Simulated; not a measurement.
AgF in the wurtzite structure, relaxed with r2SCAN. Space group P6_3mc (No. 186), hexagonal; a = 3.086 Å, c = 7.444 Å in the conventional setting, 15.35 Å³ an atom. Ag is surrounded by 4 F at 2.15–2.38 Å; F is surrounded by 4 Ag at 2.15–2.38 Å.

The axes x, y and z are those of this cell:
```
CELL_PARAMETERS angstrom
3.08593 0.00000 0.00000
-1.54296 2.67249 0.00000
0.00000 0.00000 7.44387
ATOMIC_POSITIONS crystal
Ag 0.33333 0.66667 0.04322
Ag 0.66667 0.33333 0.54322
F 0.33333 0.66667 0.33178
F 0.66667 0.33333 0.83178
```

Unstrained: PBE gives an indirect gap of 0.367 eV, from k = (-0.047, 0.422, 0) to Γ; the least direct gap is 0.777 eV at Γ. With r2SCAN the valence top lies at k = (-0.047, 0.422, 0) and the conduction bottom at Γ, 0.733 eV higher; the smallest vertical gap, at Γ, is 1.184 eV. HSE06 gives an indirect gap of 1.866 eV, from k = (-0.047, 0.422, 0) to Γ; the least direct gap is 2.456 eV at Γ. Meshes: PBE 12×12×4, r2SCAN 12×12×4, HSE06 6×6×2. Strains are changes of length per length. After each strain the atoms were relaxed again with r2SCAN within the symmetry that the strain leaves, so tilts or polar shifts that break it weren't tested; points keep the names that they have in the unstrained zone. These are computed values for a spin-unpolarised cell that may be hypothetical; none is a measurement.

Question: Apply uniaxial +0.5 % along z, other directions held. How far does the gap move, against the unstrained cell?

Answer: PBE: the gap goes from 0.367 to 0.363 eV (-0.004 eV); the edges go from (-0.047, 0.422, 0) → Γ to (-0.057, 0.427, 0) → Γ. r2SCAN: the gap goes from 0.733 to 0.732 eV (-0.001 eV); the edges go from (-0.047, 0.422, 0) → Γ to (-0.057, 0.427, 0) → Γ. HSE06: the gap goes from 1.866 to 1.864 eV (-0.002 eV); the edges go from (-0.047, 0.422, 0) → Γ to (-0.057, 0.427, 0) → Γ. The r2SCAN energy rises by 0.3 meV an atom.

Question: Apply isotropic +3.0 % on every length. How far does the gap move, against the unstrained cell?

Answer: PBE: the gap goes from 0.367 to 0.393 eV (+0.026 eV); the edges go from (-0.047, 0.422, 0) → Γ to (0.146, 0.307, 0) → Γ. r2SCAN: the gap goes from 0.733 to 0.761 eV (+0.028 eV); the edges go from (-0.047, 0.422, 0) → Γ to (0.146, 0.307, 0) → Γ. HSE06: the gap goes from 1.866 to 1.925 eV (+0.059 eV); the edges go from (-0.047, 0.422, 0) → Γ to (0.146, 0.307, 0) → Γ. The r2SCAN energy rises by 26.2 meV an atom.

Question: For epitaxial +2.0 % in the xy plane, how far does the free direction move, and what happens to the gap?

Answer: The normal strain at zero normal stress is -0.86 %, 0.43 of the in-plane strain with the sign turned. PBE: the gap goes from 0.367 to 0.396 eV (+0.029 eV); the edges go from (-0.047, 0.422, 0) → Γ to (-0.068, 0.417, 0) → Γ. r2SCAN: the gap goes from 0.733 to 0.753 eV (+0.020 eV); the edges go from (-0.047, 0.422, 0) → Γ to (-0.068, 0.417, 0) → Γ. HSE06: the gap goes from 1.866 to 1.904 eV (+0.038 eV); the edges go from (-0.047, 0.422, 0) → Γ to (-0.068, 0.417, 0) → Γ.

The runs are scalar-relativistic, without spin-orbit coupling.

Where an edge lies off the special points, it is a point of the mesh or the k point where a search put PBE's edge or least direct gap, reused for the other functionals, whose own edges may lie a little apart.

Coordinates of k points refer to the reciprocal vectors of the primitive cell of the runs.

The meshes of the hybrids are coarse, so their gaps aren't converged to the digits shown.

Wall times with 4 atoms in the input: PBE single point (4 runs), 3.8 to 4.2 s each; r2SCAN single point (4 runs), 7.3 to 9 s each; HSE06 single point (4 runs), 40 to 45 s each. They ran on 2 threads (processor not recorded). Launch command: `dft run input.yaml --threads 2 --pin off --max-ram 2211MiB --backend cpu --events-out ev --progress --plain --runs-dir out`. This isn't a like-for-like benchmark. The program was a development build.
